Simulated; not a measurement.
Computed with an electronic-structure code, DFT PBE, scalar-relativistic, plane waves, PAW. All cells share a 420 eV cutoff and Γ-centred k meshes spaced at most about 0.3 Å⁻¹ (about 0.25 or finer for metals, 2π included). Spin is collinear.

These are static total energies at zero pressure.

Two relaxed structures of ZrTiSe3:

A. (parallel moments up to 2.0 μB)

```cif
data_structure
_symmetry_space_group_name_H-M 'Pm-3m'
_symmetry_Int_Tables_number 221
_cell_length_a 5.1769
_cell_length_b 5.1769
_cell_length_c 5.1769
_cell_angle_alpha 90.000
_cell_angle_beta 90.000
_cell_angle_gamma 90.000
_cell_volume 138.74
loop_
_atom_site_label
_atom_site_type_symbol
_atom_site_symmetry_multiplicity
_atom_site_Wyckoff_symbol
_atom_site_fract_x
_atom_site_fract_y
_atom_site_fract_z
_atom_site_occupancy
Zr1 Zr 1 a 0.00000 0.00000 0.00000 1
Ti1 Ti 1 b 0.50000 0.50000 0.50000 1
Se1 Se 3 d 0.00000 0.00000 0.50000 1
```

B. (parallel moments up to 1.2 μB)

```cif
data_structure
_symmetry_space_group_name_H-M 'Pm-3m'
_symmetry_Int_Tables_number 221
_cell_length_a 4.8781
_cell_length_b 4.8781
_cell_length_c 4.8781
_cell_angle_alpha 90.000
_cell_angle_beta 90.000
_cell_angle_gamma 90.000
_cell_volume 116.08
loop_
_atom_site_label
_atom_site_type_symbol
_atom_site_symmetry_multiplicity
_atom_site_Wyckoff_symbol
_atom_site_fract_x
_atom_site_fract_y
_atom_site_fract_z
_atom_site_occupancy
Ti1 Ti 1 b 0.50000 0.50000 0.50000 1
Zr1 Zr 1 a 0.00000 0.00000 0.00000 1
Se1 Se 3 c 0.50000 0.00000 0.50000 1
```

Question: Which placement of the atoms is lower in energy, and by how much?

Answer: B is lower, by 77 meV/atom. The two share one framework of sites and differ in which element sits where. A has the cubic perovskite type, space group Pm-3m (No. 221), 27.7 Å³/atom and no gap on its mesh; B has the cubic perovskite type, space group Pm-3m (No. 221), 23.2 Å³/atom and no gap. Counting Se atoms around Ti and Zr (those within 1.25 times the shortest such distance or 1.15 times the sum of covalent radii, 1.27 where that leaves under three; the shortest distance is added where it exceeds 1.18 times the sum of covalent radii), A has Zr 6, Ti 12 from 3.7 Å and B has Zr 12, Ti 6. The denser one is the lower, and pressure would at first widen the difference. In A, Zr has 6 Se at 2.59 Å; around Ti lie 12 Se at 3.66 Å; Se has 2 Zr at 2.59 Å, 4 Ti at 3.66 Å and 8 Se at 3.66 Å. In B, Ti has 6 Se at 2.44 Å; Zr is surrounded by 12 Se at 3.45 Å; Se has 2 Ti at 2.44 Å, 4 Zr at 3.45 Å and 8 Se at 3.45 Å. Both come from invented guesses.

The magnetic state reached may not be the lowest.
